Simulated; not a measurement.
# CdP2: the cost of one run

Program: an electronic-structure code. Level of theory: DFT PBE, scalar-relativistic, plane waves, PAW. These are calculated values, not measurements.

### 1 Starting point

It takes space group P4_32_12 (No. 96, tetragonal). Conventional cell: a = 5.316 Å, b = 5.316 Å, c = 19.846 Å, α = 90.00°, β = 90.00°, γ = 90.00°. Cd (site symmetry 1) has 4 P at 2.55 to 2.61 Å as nearest neighbours. Around P (site symmetry 1) lie 2 P at 2.17 to 2.21 Å and 2 Cd at 2.60 to 2.61 Å. Around P (site symmetry 1) lie 2 P at 2.17 to 2.21 Å and 2 Cd at 2.55 to 2.60 Å.

Coordinates:

```xyz
24
Lattice="5.3155 0.0000 0.0000 0.0000 5.3155 0.0000 0.0000 0.0000 19.8465" Properties=species:S:1:pos:R:3 pbc="T T T"
Cd    1.8421    4.6406    8.9636
Cd    3.4734    0.6749   18.8869
Cd    4.6406    1.8421   10.8828
Cd    1.9829    0.8157   13.9252
Cd    3.3326    4.4998    4.0020
Cd    0.8157    1.9829    5.9212
Cd    4.4998    3.3326   15.8445
Cd    0.6749    3.4734    0.9596
P     2.7867    2.7627    7.4235
P     2.5288    2.5528   17.3468
P     2.7627    2.7867   12.4229
P     0.1050    5.1866   12.3851
P     5.2105    0.1289    2.4619
P     5.1866    0.1050    7.4613
P     0.1289    5.2105   17.3846
P     2.5528    2.5288    2.4997
P     4.1770    1.6346    1.2993
P     1.0231    1.5192   16.1841
P     4.2924    3.7963    6.2609
P     1.5192    1.0231    3.6624
P     3.7963    4.2924   13.5856
P     1.1385    3.6809   11.2225
P     1.6346    4.1770   18.5472
P     3.6809    1.1385    8.6240
```

(A quick probe on a coarse mesh, which set the mesh and smearing, is not shown.)

### 3 The relaxation

Input file input.yaml:

```yaml
crystal:
  lattice:
    - [5.3155021, 0.0, 0.0]
    - [0.0, 5.3155021, 0.0]
    - [0.0, 0.0, 19.84646626]
  atoms:
    - { symbol: Cd, position: [0.3465438, 0.87303577, 0.45164808] }
    - { symbol: Cd, position: [0.6534562, 0.12696423, 0.95164808] }
    - { symbol: Cd, position: [0.87303577, 0.3465438, 0.54835192] }
    - { symbol: Cd, position: [0.37303577, 0.1534562, 0.70164808] }
    - { symbol: Cd, position: [0.62696423, 0.8465438, 0.20164808] }
    - { symbol: Cd, position: [0.1534562, 0.37303577, 0.29835192] }
    - { symbol: Cd, position: [0.8465438, 0.62696423, 0.79835192] }
    - { symbol: Cd, position: [0.12696423, 0.6534562, 0.04835192] }
    - { symbol: P, position: [0.5242504, 0.51974515, 0.37404772] }
    - { symbol: P, position: [0.4757496, 0.48025485, 0.87404772] }
    - { symbol: P, position: [0.51974515, 0.5242504, 0.62595228] }
    - { symbol: P, position: [0.01974515, 0.9757496, 0.62404772] }
    - { symbol: P, position: [0.98025485, 0.0242504, 0.12404772] }
    - { symbol: P, position: [0.9757496, 0.01974515, 0.37595228] }
    - { symbol: P, position: [0.0242504, 0.98025485, 0.87595228] }
    - { symbol: P, position: [0.48025485, 0.4757496, 0.12595228] }
    - { symbol: P, position: [0.78580675, 0.30752234, 0.06546578] }
    - { symbol: P, position: [0.19247766, 0.28580675, 0.81546578] }
    - { symbol: P, position: [0.80752234, 0.71419325, 0.31546578] }
    - { symbol: P, position: [0.28580675, 0.19247766, 0.18453422] }
    - { symbol: P, position: [0.71419325, 0.80752234, 0.68453422] }
    - { symbol: P, position: [0.21419325, 0.69247766, 0.56546578] }
    - { symbol: P, position: [0.30752234, 0.78580675, 0.93453422] }
    - { symbol: P, position: [0.69247766, 0.21419325, 0.43453422] }
basis:
  ecutwfc: 420
kpoints:
  mp_grid: { grid: [6, 6, 2] }
hamiltonian:
  xc: pbe
scf:
  occupations: { method: gaussian, width: 0.02 }
output:
  forces: true
  stress: true
  eigenvalues: true
relax:
  adjacent_minimum: "off"
  f_tol: 0.01
  max_steps: 80
  cell: { stress_tol: 0.05 }
```

Run with:

```sh
dft run input.yaml --threads 1 --pin off --max-ram 2560MiB --backend cpu --events-out ev --progress --plain --runs-dir out
```

Q: Estimate wall time and peak memory on 1 thread of Intel Xeon 6975P-C (Granite Rapids), shared host.

About 7 min, with a peak of 1.6 GiB.
